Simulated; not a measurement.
**Energy ranking of LaY₄F structures**

Method: DFT PBE, scalar-relativistic, plane waves, PAW. All cells share a 420 eV cutoff and Γ-centred k meshes spaced at most about 0.3 Å⁻¹ (about 0.25 or finer for metals, 2π included). No spin polarisation.

The zero of energy is the elements' standard structures at the same level (F₂ as a molecule); no fitted shifts are applied.

These are static total energies at zero pressure. Larger cells and other orderings weren't all tried, so the list isn't exhaustive. For metals, differences of a few meV/atom aren't resolved.

Invented guesses were relaxed alike, and ends that match in structure were merged. ΔE counts from the first row. Coordination counts La or Y atoms around F (for each partner element, those within 1.25 times its shortest distance or 1.15 times the sum of covalent radii, where it is the nearest in units of that sum or under 1.3; the shortest distance is added where it exceeds 1.18 times the sum of covalent radii). The ends were matched against large subsets of the Crystallography Open Database and the Materials Project, so a missing match doesn't prove that a structure is unreported.

| # | reached from | type and space group | atoms | Å³/atom | coordination | ΔE (meV/atom) | gap on mesh (eV) | in databases |
| --- | --- | --- | --- | --- | --- | --- | --- | --- |
| 1 | YCo4Si type (P-6m2) | P-6m2 (No. 187) | 6 | 30.9 | F 6 | 0 | 0.00 | no match |
| 2 | TbCeO4 type (P4/mmm) | P4/mmm (No. 123) | 6 | 30.5 | F 8 from 3.0 Å | 227 | 0.00 | no match |
| 3 | TaTiB4 type (P6/mmm) | P6/mmm (No. 191) | 6 | 32.0 | F 2 | 252 | 0.00 | no match |
| 4 | random cell | P4/mmm (No. 123) | 6 | 38.3 | F 6 | 454 | 0.00 | no match |
| 5 | Be4AlFe type (F-43m) | F-43m (No. 216) | 6 | 34.9 | F 4 from 4.1 Å | 457 | 0.00 | no match |
| 6 | RbBH4 type (F-43m) | F-43m (No. 216) | 6 | 56.6 | F 12 from 4.5 Å | 1611 | 0.06 | no match |

The lowest: Space group P-6m2 (No. 187), hexagonal, a = 7.650 Å, c = 3.659 Å. La has 2 La at 3.66 Å, 15 Y at 4.25–4.42 Å and 3 F at 4.42 Å; Y on a site of symmetry -6m2 is surrounded by 6 Y at 3.09 Å and 2 Y at 3.66 Å; around Y on a site of symmetry mm2 lie 2 F at 2.65 Å, 2 Y at 3.09 Å, 2 Y at 3.33 Å, 2 Y at 3.66 Å and 4 La at 4.25 Å; F is surrounded by 6 Y at 2.65 Å. Its energy over the elements is −0.24 eV/atom. A negative formation energy is needed for stability but isn't enough: competing phases decide. An observed structure of this formula, if there is one, may be missing.

```xyz
6
Lattice="7.6497 0.0000 0.0000 -3.8249 6.6249 0.0000 0.0000 0.0000 3.6587" Properties=species:S:1:pos:R:3 pbc="T T T"
La    3.8249    2.2083    0.0000
Y     0.0000    4.4166    0.0000
Y     2.1618    5.6647    1.8293
Y    -2.1618    5.6647    1.8293
Y     0.0000    1.9203    1.8293
F     0.0000    0.0000    0.0000
```

The second: Space group P4/mmm (No. 123), tetragonal, a = 4.997 Å, c = 7.317 Å. La is surrounded by 8 Y at 3.17 Å; Y has 2 F at 3.02 Å, 2 La at 3.17 Å, 5 Y at 3.41–3.53 Å and 1 Y at 3.91 Å; F is surrounded by 8 Y at 3.02 Å. Counting La or Y atoms around F, the first has F 6 and the second has F 8 from 3.0 Å. Cells relaxed within their symmetry can be saddle points.

```xyz
6
Lattice="4.9973 0.0000 0.0000 0.0000 4.9973 0.0000 0.0000 0.0000 7.3171" Properties=species:S:1:pos:R:3 pbc="T T T"
La    0.0000    0.0000    0.0000
Y     2.4986    0.0000    5.3614
Y     0.0000    2.4986    1.9557
Y     2.4986    0.0000    1.9557
Y     0.0000    2.4986    5.3614
F     2.4986    2.4986    3.6586
```

Some structure types and database cells were kept out of the candidates from the start, so a known form may be missing.
